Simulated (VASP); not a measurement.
# Li2O in VASP: relaxation of the atoms with PBEsol

Aim: the relaxation of the atoms of Li2O with PBEsol.

All numbers are computed with VASP 6.6.1; they aren't measurements. Logs are shortened: lines on timing, memory, paths and dates and some standing lists are left out, and cuts for length are marked.

## 1. Starting point

The cell holds a slab with vacuum, 15 atoms: a = 3.237 Å, b = 3.237 Å, c = 25.894 Å, α = 90.00°, β = 90.00°, γ = 120.00°.

The cell was built by a generator and needn't be a form met in nature.

## 2. Relaxation of the atoms, PBEsol

INCAR

```
SYSTEM = Li2O
PREC = Accurate
ENCUT = 520
EDIFF = 1E-6
ISMEAR = 0
SIGMA = 0.03
LREAL = .False.
LASPH = .True.
NELM = 120
ALGO = Normal
ISIF = 2
LWAVE = .False.
LCHARG = .False.
LDIPOL = .True.
IDIPOL = 3
DIPOL = 0.5 0.5 0.500
GGA = PS
IBRION = 2
NSW = 90
EDIFFG = -0.01
KPAR = 4
```

KPOINTS

```
regular mesh
0
Gamma
  9 9 1
  0 0 0
```

POSCAR

```
Li2O
1.0
    3.2372762700      0.0000000000      0.0000000000
   -1.6186381400      2.8035634800      0.0000000000
    0.0000000000      0.0000000000     25.8944621800
Li O
10 5
Direct
    1.0000000000      0.0000000000      0.2703280700
    0.3333330000      0.6666670000      0.3213662800
    0.6666670000      0.3333330000      0.3724044800
    1.0000000000      1.0000000000      0.4234426900
    0.3333330000      0.6666670000      0.4744809000
    0.6666670000      0.3333330000      0.5255191000
    1.0000000000      1.0000000000      0.5765573100
    0.3333330000      0.6666670000      0.6275955200
    0.6666670000      0.3333330000      0.6786337200
    1.0000000000      1.0000000000      0.7296719300
    0.6666670000      0.3333330000      0.2958452500
    0.3333330000      0.6666670000      0.3979216700
    0.0000000000      1.0000000000      0.4999980800
    0.6666670000      0.3333330000      0.6020744900
    0.3333330000      0.6666670000      0.7041547500
```

Potentials or basis: VASP PAW PBE potentials, release 64 (Li_sv, O).

Launch:

```bash
$ cat potpaw_PBE.64/Li_sv/POTCAR potpaw_PBE.64/O/POTCAR > POTCAR
$ mpirun -np 4 vasp_std > vasp.out
```

OUTCAR:

```text
SYSTEM = Li2O
   PREC = Accurate
   ENCUT = 520
   EDIFF = 1E-6
   ISMEAR = 0
   LREAL = .False.
   LASPH = .True.
   NELM = 120
   ISIF = 2
   GGA = PS
   IBRION = 2
   NSW = 90
   EDIFFG = -0.01

 ion  position               nearest neighbor table
   1  0.000  0.000  0.270-  11 1.98  11 1.98  11 1.98   2 2.29   2 2.29   2 2.29
   2  0.333  0.667  0.321-  12 1.98  11 1.98  11 1.98  11 1.98   3 2.29   3 2.29   1 2.29   1 2.29
                             1 2.29   3 2.29
   3  0.667  0.333  0.372-  12 1.98  12 1.98  12 1.98  11 1.98   2 2.29   2 2.29   4 2.29   4 2.29
                             4 2.29   2 2.29
   4  0.000  0.000  0.423-  13 1.98  12 1.98  12 1.98  12 1.98   5 2.29   3 2.29   3 2.29   5 2.29
                             5 2.29   3 2.29
   5  0.333  0.667  0.474-  13 1.98  13 1.98  13 1.98  12 1.98   6 2.29   6 2.29   4 2.29   4 2.29
                             4 2.29   6 2.29
   6  0.667  0.333  0.526-  14 1.98  13 1.98  13 1.98  13 1.98   5 2.29   5 2.29   7 2.29   7 2.29
                             7 2.29   5 2.29
   7  0.000  0.000  0.577-  14 1.98  14 1.98  14 1.98  13 1.98   8 2.29   6 2.29   6 2.29   8 2.29
                             6 2.29   8 2.29
   8  0.333  0.667  0.628-  14 1.98  14 1.98  14 1.98  15 1.98   9 2.29   9 2.29   7 2.29   7 2.29
                             7 2.29   9 2.29
   9  0.667  0.333  0.679-  15 1.98  15 1.98  15 1.98  14 1.98   8 2.29   8 2.29  10 2.29  10 2.29
                            10 2.29   8 2.29
  10  0.000  0.000  0.730-  15 1.98  15 1.98  15 1.98   9 2.29   9 2.29   9 2.29
  11  0.667  0.333  0.296-   1 1.98   1 1.98   1 1.98   2 1.98   2 1.98   2 1.98   3 1.98
  12  0.333  0.667  0.398-   2 1.98   3 1.98   3 1.98   3 1.98   4 1.98   4 1.98   4 1.98   5 1.98

  13  0.000  0.000  0.500-   4 1.98   5 1.98   5 1.98   5 1.98   6 1.98   6 1.98   6 1.98   7 1.98

  14  0.667  0.333  0.602-   6 1.98   7 1.98   7 1.98   7 1.98   8 1.98   8 1.98   8 1.98   9 1.98

  15  0.333  0.667  0.704-  10 1.98  10 1.98  10 1.98   9 1.98   9 1.98   9 1.98   8 1.98

  LATTYP: Found a hexagonal cell.
 ALAT       =     3.2372762700
 C/A-ratio  =     7.9988422428

  Lattice vectors:

 A1 = (   3.2372762700,   0.0000000000,   0.0000000000)
 A2 = (  -1.6186381400,   2.8035634800,   0.0000000000)
 A3 = (   0.0000000000,   0.0000000000,  25.8944621800)

Analysis of symmetry for initial positions (statically):
=====================================================================
 Subroutine PRICEL returns:
 Original cell was already a primitive cell.

 Routine SETGRP: Setting up the symmetry group for a
 hexagonal supercell.

 Subroutine GETGRP returns: Found 12 space group operations
 (whereof 12 operations were pure point group operations)
 out of a pool of 24 trial point group operations.

The static configuration has the point symmetry D_3d.

Analysis of symmetry for dynamics (positions and initial velocities):
=====================================================================
 Subroutine PRICEL returns:
 Original cell was already a primitive cell.

 Routine SETGRP: Setting up the symmetry group for a
 hexagonal supercell.

 Subroutine GETGRP returns: Found 12 space group operations
 (whereof 12 operations were pure point group operations)
 out of a pool of 24 trial point group operations.

The dynamic configuration has the point symmetry D_3d.

 Subroutine INISYM returns: Found 12 space group operations
 (whereof 12 operations are pure point group operations),
 and found     1 'primitive' translations

----------------------------------------------------------------------------------------

                                     Primitive cell

  volume of cell :     235.0158

  direct lattice vectors                    reciprocal lattice vectors
     3.237276270  0.000000000  0.000000000     0.308901656  0.178344455  0.000000000
    -1.618638140  2.803563480  0.000000000     0.000000000  0.356688909  0.000000000
     0.000000000  0.000000000 25.894462180     0.000000000  0.000000000  0.038618296

  length of vectors
     3.237276270  3.237276265 25.894462180     0.356688909  0.356688909  0.038618296

[... 68 lines left out ...]
  0.111111  0.111111  0.000000      6.000000
  0.222222  0.111111  0.000000     12.000000
  0.333333  0.111111  0.000000     12.000000
  0.444444  0.111111  0.000000      6.000000
  0.222222  0.222222  0.000000      6.000000
  0.333333  0.222222  0.000000     12.000000
  0.333333  0.333333  0.000000      2.000000
   k-points           NKPTS =     12   k-points in BZ     NKDIM =     12   number of bands    NBANDS=     38
   number of dos      NEDOS =    301   number of ions     NIONS =     15
   total plane-waves  NPLWV = 112896
   dimension x,y,z NGX =    24 NGY =   24 NGZ =  196
   dimension x,y,z NGXF=    48 NGYF=   48 NGZF=  392
   ions per type =              10   5
   NGX,Y,Z   is equivalent  to a cutoff of  12.32, 12.32, 12.58 a.u.
   NGXF,Y,Z  is equivalent  to a cutoff of  24.65, 24.65, 25.17 a.u.
 SYSTEM =  Li2O
   PREC   = accura    normal or accurate (medium, high low for compatibility)
   ISTART =      0    job   : 0-new  1-cont  2-samecut
   ICHARG =      2    charge: 1-file 2-atom 10-const
   ISPIN  =      1    spin polarized calculation?
   LNONCOLLINEAR =      F non collinear calculations
   LSORBIT =      F    spin-orbit coupling
   LASPH  =      T    aspherical Exc in radial PAW
   ENCUT  =  520.0 eV  38.22 Ry    6.18 a.u.   6.02  6.02 48.15*2*pi/ulx,y,z
   NELM   =    120;   NELMIN=  2; NELMDL= -5     # of ELM steps
   EDIFF  = 0.1E-05   stopping-criterion for ELM
   LREAL  =      F    real-space projection
   EDIFFG = -.1E-01   stopping-criterion for IOM
   NSW    =     90    number of steps for IOM
   IBRION =      2    ionic relax: 0-MD 1-quasi-New 2-CG
   NFREE  =      1    steps in history (QN), initial steepest desc. (CG)
   ISIF   =      2    stress and relaxation
   ISYM   =      2    0-nonsym 1-usesym 2-fastsym
   POTIM  = 0.5000    time-step for ionic-motion
   TEBEG  =    0.0;   TEEND  =   0.0 temperature during run
   PSTRESS=    0.0 pullay stress
   NELECT =      60.0000    total number of electrons
   NUPDOWN=      -1.0000    fix difference up-down
   EMIN   =  10.00;   EMAX   =-10.00  energy-range for DOS
   EFERMI =   0.00;   METHOD = LEGACY
   ISMEAR =     0;   SIGMA  =   0.03  broadening in eV -4-tet -1-fermi 0-gaus
   EFERMI_NEDOS =   21; number of points for ismear=-14 and -15
   IALGO  =     38    algorithm
   IMIX   =      4    mixing-type and parameters
     AMIX     =   0.40;   BMIX     =  1.00
     AMIX_MAG =   1.60;   BMIX_MAG =  1.00
  volume/ion in A,a.u.               =      15.67       105.73
  Fermi-wavevector in a.u.,A,eV,Ry     =   1.038547  1.962570 14.674975  1.078580
  Thomas-Fermi vector in A             =   2.173036
   LORBIT       =      0    0 simple, 1 ext, 2 COOP (PROOUT), +10 PAW based schemes
   GGA     = PS    functional components
   LHFCALC =     F    Hartree Fock is set to
   AEXX    =    0.0000 exact exchange contribution
   IVDW    =     0    specifies the selected vdW correction
   LEPSILON=     F    determine dielectric tensor
   LRPA    =     F    only Hartree local field effects (RPA)
 conjugate gradient relaxation of ions
 non-spin polarized calculation
 Gauss-broadening in eV      SIGMA  =   0.03
  energy-cutoff  :      520.00
  volume of cell :      235.02
 maximum number of plane-waves:      6426
   NGX = 13   NGY = 13   NGZ = 97

--------------------------------------- Ionic step        1  -------------------------------------------

 number of electron      60.0000057 magnetization

 Free energy of the ion-electron system (eV)
  ---------------------------------------------------
  ext. energy  EPLUGINS =         0.00000000
  ---------------------------------------------------
  free energy    TOTEN  =       -73.04630815 eV

  energy without entropy =      -73.04630815  energy(sigma->0) =      -73.04630815

------------------------ aborting loop because EDIFF is reached ----------------------------------------

  FORCE on cell =-STRESS in cart. coord.  units (eV):
  Direction    XX          YY          ZZ          XY          YZ          ZX
  --------------------------------------------------------------------------------------
  -------------------------------------------------------------------------------------
  Total       -1.6876348     -1.6876348      0.0803757      0.0000000      0.0000000     -0.0000000
  in kB      -11.5051425    -11.5051424      0.5479467      0.0000000      0.0000000     -0.0000000
  external PRESSURE =      -7.4874461 kB  Pullay stress =       0.0000000 kB
[... 128 lines left out ...]
  FREE ENERGIE OF THE ION-ELECTRON SYSTEM (eV)
  ---------------------------------------------------
  free  energy   TOTEN  =       -73.0524068256 eV

  energy  without entropy=      -73.0524068256  energy(sigma->0) =      -73.05240683

 vacuum level on the upper side and lower side of the slab       (xc-potential included)         0.003        -0.012

[... ionic steps 4 to 16 ...]

--------------------------------------- Ionic step       17  -------------------------------------------

 number of electron      60.0000073 magnetization

------------------------ aborting loop because EDIFF is reached ----------------------------------------
[... 93 lines left out ...]
--------------------------------------- Ionic step       19  -------------------------------------------

 number of electron      60.0000074 magnetization

 dipolmoment           0.000000      0.000000      0.000799 electrons x Angstroem

 Free energy of the ion-electron system (eV)
  ---------------------------------------------------
  ext. energy  EPLUGINS =         0.00000000
  ---------------------------------------------------
  free energy    TOTEN  =       -73.05376873 eV

  energy without entropy =      -73.05376873  energy(sigma->0) =      -73.05376873

 E-fermi :  -0.9557     XC(G=0):  -5.6957

 val. band max:       -1.2185025567   @ k =   0.0000   0.0000   0.0000
 cond. band min:       1.8029346732   @ k =   0.0000   0.0000   0.0000
 fundamental gap:      3.0214372299
 Fermi energy:        -0.9557484890

 k-point     1 :       0.0000    0.0000    0.0000
  band No.  band energies     occupation
      1     -43.8882      2.00000
      2     -43.8722      2.00000
      3     -43.4555      2.00000
      4     -43.4105      2.00000
      5     -43.3504      2.00000
      6     -43.2812      2.00000
[... 481 lines left out ...]
     37       7.5348      0.00000
     38       7.5818      0.00000

------------------------ aborting loop because EDIFF is reached ----------------------------------------

 vacuum level on the upper side and lower side of the slab       (xc-potential included)        -0.284        -0.300

  FORCE on cell =-STRESS in cart. coord.  units (eV):
  Direction    XX          YY          ZZ          XY          YZ          ZX
  --------------------------------------------------------------------------------------
  -------------------------------------------------------------------------------------
  Total       -1.6932111     -1.6932110     -0.2236793      0.0000000      0.0000000      0.0000000
  in kB      -11.5431576    -11.5431575     -1.5248930      0.0000000      0.0000000      0.0000000
  external PRESSURE =      -8.2037360 kB  Pullay stress =       0.0000000 kB
[... 30 lines left out ...]
  FREE ENERGIE OF THE ION-ELECTRON SYSTEM (eV)
  ---------------------------------------------------
  free  energy   TOTEN  =       -73.0537687348 eV

  energy  without entropy=      -73.0537687348  energy(sigma->0) =      -73.05376873

 reached required accuracy - stopping structural energy minimisation

 vacuum level on the upper side and lower side of the slab         2.457         2.441
```

Wall time 6.1 min (4 MPI ranks of Intel Xeon Platinum 8259CL at 2.50GHz (Skylake/Cascade Lake), shared host); peak memory 0.37 GiB.

What came out:

* Free energy: -73.0538 eV
* Energy gained by relaxing: 0.5 meV/atom
* Ionic steps: 19
* Largest force after relaxing: 0.010 eV/Å
* Band gap on the k mesh: 3.02 eV, direct

Forces on the atoms (eV/Å):
```
Li   0.000  0.000  0.001
Li   0.000  0.000 -0.010
Li   0.000  0.000  0.000
Li   0.000  0.000 -0.004
Li   0.000  0.000 -0.004
Li   0.000  0.000  0.004
Li   0.000  0.000  0.004
Li   0.000  0.000  0.000
Li   0.000  0.000  0.010
Li   0.000  0.000 -0.001
O    0.000  0.000 -0.002
O    0.000  0.000  0.006
O    0.000  0.000  0.000
O    0.000  0.000 -0.006
O    0.000  0.000  0.002
```

Step by step:
```
step  energy change (eV)  largest force (eV/Å)  pressure (GPa)
   1              0.0000                0.2316           -0.75
   2             -0.0052                0.0812           -0.75
   3             -0.0061                0.0629           -0.75
   4             -0.0066                0.0351           -0.74
   5             -0.0068                0.0326           -0.74
   6             -0.0068                0.0350           -0.73
   7             -0.0069                0.0111           -0.73
   8             -0.0069                0.0174           -0.73
   9             -0.0070                0.0119           -0.74
  10             -0.0071                0.0152           -0.75
  11             -0.0070                0.0266           -0.77
  12             -0.0071                0.0181           -0.75
  13             -0.0072                0.0129           -0.77
  14             -0.0072                0.0220           -0.77
  15             -0.0073                0.0217           -0.78
  16             -0.0074                0.0170           -0.81
  17             -0.0074                0.0154           -0.82
  18             -0.0074                0.0122           -0.82
  19             -0.0075                0.0098           -0.82
```

Final structure:
```cif
data_structure
_symmetry_space_group_name_H-M 'P 1'
_symmetry_Int_Tables_number 1
_cell_length_a 3.2373
_cell_length_b 3.2373
_cell_length_c 25.8945
_cell_angle_alpha 90.000
_cell_angle_beta 90.000
_cell_angle_gamma 120.000
_cell_volume 235.02
loop_
_atom_site_label
_atom_site_type_symbol
_atom_site_fract_x
_atom_site_fract_y
_atom_site_fract_z
_atom_site_occupancy
Li1 Li 0.00000 0.00000 0.27044 1
Li2 Li 0.33333 0.66667 0.32065 1
Li3 Li 0.66667 0.33333 0.37186 1
Li4 Li 0.00000 0.00000 0.42314 1
Li5 Li 0.33333 0.66667 0.47439 1
Li6 Li 0.66667 0.33333 0.52561 1
Li7 Li 0.00000 0.00000 0.57686 1
Li8 Li 0.33333 0.66667 0.62814 1
Li9 Li 0.66667 0.33333 0.67935 1
Li10 Li 0.00000 0.00000 0.72956 1
O1 O 0.66667 0.33333 0.29463 1
O2 O 0.33333 0.66667 0.39750 1
O3 O 0.00000 0.00000 0.50000 1
O4 O 0.66667 0.33333 0.60250 1
O5 O 0.33333 0.66667 0.70537 1
```

Caveat: the cutoff is under 1.25 times the usual one of these potentials, so pressure, stress and relaxed cells hold a basis-set (Pulay) error; the PAW data sets were made with another functional, which shifts forces and pressure a little.
